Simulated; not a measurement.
An input (plane waves, PAW) for AuCu3-type PaRh₃ that has something wrong with it:

```yaml
crystal:
  lattice:
    - [3.9732049465, 0.0, 0.0]
    - [0.0, 3.9732049465, 0.0]
    - [0.0, 0.0, 3.9732049465]
  atoms:
    - { symbol: Pa, position: [0.0, 0.0, 0.0], spin: 2.0 }
    - { symbol: Rh, position: [0.0, 0.5, 0.5] }
    - { symbol: Rh, position: [0.5, 0.5, 0.0] }
    - { symbol: Rh, position: [0.5, 0.0, 0.5] }
basis:
  ecutwfc: 420
  ecutrho_ratio: 4
kpoints:
  mp_grid: { grid: [8, 8, 8] }
hamiltonian:
  xc: lda
scf:
  occupations: { method: gaussian, width: 0.05 }
  convergence: { dr2_threshold: 0.0 }
  max_iter: 75
output:
  forces: true
  stress: true
magnetization:
  spin_polarized: true
```

Launched as:
```sh
dft run input.yaml --threads 4 --pin off --max-ram 4096MiB --backend cpu --events-out ev --progress --plain --runs-dir out
```

**Question.** What is wrong with it?

**Answer.** A threshold that can't be met. Against the sound input: scf.convergence.dr2_threshold: 0.0 (the cap on iterations is only a precaution).

What the program printed:

```
Error: invalid value for `scf.convergence.dr2_threshold`: must be finite and > 0; got 0 eV
```

The input was refused before any iteration. Cost: 0.02 s on 4 threads of Arm Neoverse N1, with other jobs on the host, peak memory 0.06 GiB. The run before the change (LDA, 420 eV, 8×8×8 mesh) gave:

| run | P (GPa) | gap on the mesh (eV) | cell moment (μB) | largest force component (eV/Å) |
| --- | --- | --- | --- | --- |
| sound | 0.1 | metal | 0.00 | 0.000 |

The two runs also differ in their start: the sound one had the moments 0.05, 0.00, 0.00, 0.00 μB typed, and went on from the state of an earlier run.

The start was a prototype's sites filled with these elements; the Crystallography Open Database holds the compound in this structure.

Of that run: The starting moments died out; a magnetic state reached from other starts isn't excluded.
